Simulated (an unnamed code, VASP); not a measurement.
**CuO: VASP beside the unnamed code**

The input INCAR:

```
SYSTEM = CuO
PREC     = Accurate       ! precision mode
ENCUT    = 520            ! plane-wave cutoff, eV
EDIFF    = 1E-8           ! SCF threshold, eV
ISMEAR   = -1             ! smearing method
SIGMA    = 0.05           ! smearing width, eV
LREAL    = .FALSE.        ! projectors in reciprocal space
LASPH    = .TRUE.         ! aspherical terms in the spheres
NELM     = 100            ! most SCF steps
ALGO     = Normal         ! electronic algorithm
ISIF     = 2              ! what is computed and relaxed
LWAVE    = .FALSE.        ! write WAVECAR
LCHARG   = .FALSE.        ! write CHGCAR
GGA      = PE             ! functional
LEFG     = .TRUE.       
NBANDS   = 16             ! bands
```

The input KPOINTS:

```
regular mesh
0
G
  11 11 10
  0 0 0
```

The input POSCAR:

```
CuO
1.0
    2.8363251100      0.0000000000      0.0000000000
   -1.4181625500      2.4563296000      0.0000000000
    0.0000000000      0.0000000000      2.7681127800
Cu O
1 1
Direct
    0.0000000000      0.0000000000      0.0000000000
    0.6666666667      0.3333333333      0.5000000000
```

File input.yaml:

```yaml
crystal:
  lattice:
    - [2.83632511, 0.0, 0.0]
    - [-1.41816255, 2.4563296, 0.0]
    - [0.0, 0.0, 2.76811278]
  atoms:
    - { symbol: Cu, position: [0.0, 0.0, 0.0] }
    - { symbol: O, position: [0.6666666667, 0.3333333333, 0.5] }
kpoints:
  mp_grid: { grid: [11, 11, 10] }
scf:
  occupations: { method: fermi_dirac, width: 0.05 }
hamiltonian:
  xc: pbe
  pseudopotentials: { kind: all_electron, datasets: crystal }
output:
  forces: true
  stress: true
  eigenvalues: true
  efg: {}
  elf: true
  volumetric_format: npy
```

Measurements of this composition are mostly on another form, of space group No. 15.

Alike in both runs: task electric field gradients; functional PBE; k mesh 11 × 11 × 10; occupations fermi-dirac, width 0.05 eV; no spin polarisation.

|  | VASP | unnamed code |
| --- | --- | --- |
| version | VASP 6.6.1 | unnamed code |
| potentials or method | VASP PAW PBE potentials, release 64 (Cu, O) | all-electron PAW datasets made for the crystal |
| plane-wave cutoff (eV) | 520 | see its input |

```tsv
	VASP	unnamed code	unnamed code less VASP
gap on the k mesh at the Fermi level (eV)	none	none	-
pressure (GPa)	-0.2	-0.5	-0.31
largest component of the traceless stress (GPa)	6.87	6.89	+0.021
Vzz of the field gradient on the site that differs most (V/Å²)	52.7	47.9	-4.85
```

A gap of «none» marks a metal or a gap that the smearing closes. The unnamed code ran all-electron here, so the differences hold the error of VASP's frozen core and of both bases.

Caveats: an odd number of electrons without spin polarisation forces a metal; a magnetic or distorted state may lie lower; the run has no spin polarisation; semilocal functionals often make such compounds metallic where correlation or magnetic order opens a gap, which also shifts bond lengths.

Cost of the runs:

|  | VASP | unnamed code |
| --- | --- | --- |
| wall time | not given | 33 s |
| run on | 1 core | 1 thread |
| processor | Intel Xeon Platinum 8375C (Ice Lake) | AMD EPYC (Zen 3) |
| launch command | `mpirun -np 1 vasp_std > vasp.out` | `dft run input.yaml --threads 1 --pin off --max-ram 3072MiB --backend cpu --events-out ev --progress --plain --runs-dir out` |

Each time is that of a single run on a shared host, so it is rough. A time includes anything else that the run computed. The unnamed code was a development build.
